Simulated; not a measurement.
Level of theory: DFT PBE, scalar-relativistic, plane waves, PAW. Several structures of HfTi₂Ge₃ from a search were relaxed, and the powder pattern of one of them was computed from 10° to 70° in 2θ (λ = 1.5406 Å).

Cu Kα1 powder pattern (kinematic, no thermal factors).
| 2θ (°) | relative intensity |
| --- | --- |
| 11.74 | 59 |
| 23.61 | 7 |
| 23.78 | 12 |
| 26.60 | 27 |
| 33.76 | 10 |
| 35.74 | 39 |
| 35.97 | 100 |
| 41.71 | 83 |
| 43.38 | 17 |
| 48.30 | 5 |
| 48.67 | 42 |
| 50.07 | 2 |
| 50.24 | 8 |
| 54.53 | 5 |
| 54.78 | 3 |
| 54.86 | 3 |
| 56.31 | 8 |
| 60.30 | 13 |
| 60.54 | 4 |
| 61.83 | 31 |
| 66.92 | 3 |
| 67.22 | 9 |

Question: Which structure gives it?
A.

```cif
data_structure
_symmetry_space_group_name_H-M 'P-3m1'
_symmetry_Int_Tables_number 164
_cell_length_a 3.7740
_cell_length_b 3.7740
_cell_length_c 8.9281
_cell_angle_alpha 90.000
_cell_angle_beta 90.000
_cell_angle_gamma 120.000
_cell_volume 110.13
loop_
_atom_site_label
_atom_site_type_symbol
_atom_site_symmetry_multiplicity
_atom_site_Wyckoff_symbol
_atom_site_fract_x
_atom_site_fract_y
_atom_site_fract_z
_atom_site_occupancy
Hf1 Hf 1 a 0.00000 0.00000 0.00000 1
Ti1 Ti 2 d 0.66667 0.33333 0.66088 1
Ge1 Ge 2 d 0.66667 0.33333 0.18051 1
Ge2 Ge 1 b 0.00000 0.00000 0.50000 1
```

B.

```cif
data_structure
_symmetry_space_group_name_H-M 'P-4m2'
_symmetry_Int_Tables_number 115
_cell_length_a 3.7389
_cell_length_b 3.7389
_cell_length_c 7.5310
_cell_angle_alpha 90.000
_cell_angle_beta 90.000
_cell_angle_gamma 90.000
_cell_volume 105.28
loop_
_atom_site_label
_atom_site_type_symbol
_atom_site_symmetry_multiplicity
_atom_site_Wyckoff_symbol
_atom_site_fract_x
_atom_site_fract_y
_atom_site_fract_z
_atom_site_occupancy
Hf1 Hf 1 b 0.50000 0.50000 0.00000 1
Ti1 Ti 2 g 0.50000 0.00000 0.63637 1
Ge1 Ge 2 g 0.50000 0.00000 0.29177 1
Ge2 Ge 1 a 0.00000 0.00000 0.00000 1
```

C.

```cif
data_structure
_symmetry_space_group_name_H-M 'Immm'
_symmetry_Int_Tables_number 71
_cell_length_a 3.7581
_cell_length_b 5.3008
_cell_length_c 11.0995
_cell_angle_alpha 90.000
_cell_angle_beta 90.000
_cell_angle_gamma 90.000
_cell_volume 221.11
loop_
_atom_site_label
_atom_site_type_symbol
_atom_site_symmetry_multiplicity
_atom_site_Wyckoff_symbol
_atom_site_fract_x
_atom_site_fract_y
_atom_site_fract_z
_atom_site_occupancy
Hf1 Hf 2 a 0.00000 0.00000 0.00000 1
Ti1 Ti 4 i 0.00000 0.00000 0.66394 1
Ge1 Ge 4 j 0.50000 0.00000 0.82526 1
Ge2 Ge 2 d 0.00000 0.50000 0.00000 1
```

Answer: B. Its strongest line, at 2θ = 35.97°, has d = λ/(2 sin θ) = 2.495 Å and is the (1 1 1) reflection of the conventional P-4m2 cell with a = 3.739 Å, c = 7.531 Å. The others have their strongest lines at 34.0° (P-3m1); 34.0° (Immm). In energy it is level with the lowest of those shown within the noise.

These are computed cells and needn't be stable.

Timing: 3 of the runs behind this (PBE cell relaxation; inputs of 6 atoms) needed 1.9 to 4.4 min of wall time each, on one thread of Intel Xeon Platinum 8375C (Ice Lake). Launch command: `dft run input.yaml --threads 1 --pin off --max-ram 2560MiB --backend cpu --events-out ev --progress --plain --runs-dir out`. The hosts were shared, so the times are rough. The program was a development build.
